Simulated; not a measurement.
# Two states of KYbS2

```
Yb K S
1.0
     3.96451   -0.01655   -0.03207
    -1.99658    3.38310   -0.03545
    -0.04863   -2.35772    7.25377
Yb K S
1 1 2
Direct
  0.51195 0.01510 0.50232
  0.95857 0.98825 0.00662
  0.25195 0.45335 0.70658
  0.71906 0.52202 0.31127
```

Level: PBE, with U_eff = 3.28 eV on Yb f (all-electron-ortho-atomic projectors); 420 eV; 5×6×3 (shifted by 0.5, 0, 0.5 steps) mesh; methfessel-paxton occupations (width 0.013 eV); the program, fixed geometry.

State A: no moments (no spin polarisation). State B: Yb1 up (collinear spin).

Q: Compare the two self-consistent states.

A: State B is lower by 67.7 meV an atom at zero smearing.

```csv
state,free energy (meV/atom),largest moment in a small sphere (μB),net moment (μB/cell),gap on mesh (eV),pressure (GPa),largest force (eV/Å)
A,67.7,0.00,0.00,metal,5.0,1.07
B,0.0,0.74,1.00,metal,4.6,1.01
```

Origin: a cell with some sites substituted, so it need not be a known compound. Caveats: another magnetic order, which this cell may not hold, can open a gap; the k mesh is coarse if the cell is a metal; odd electron count without spin polarisation, so a magnetic state may lie lower.

Of two timed runs behind this (inputs of 4 atoms), the shorter took 50 s of wall time and the longer 2.7 min, on one thread (processor not recorded). The program was a development build.
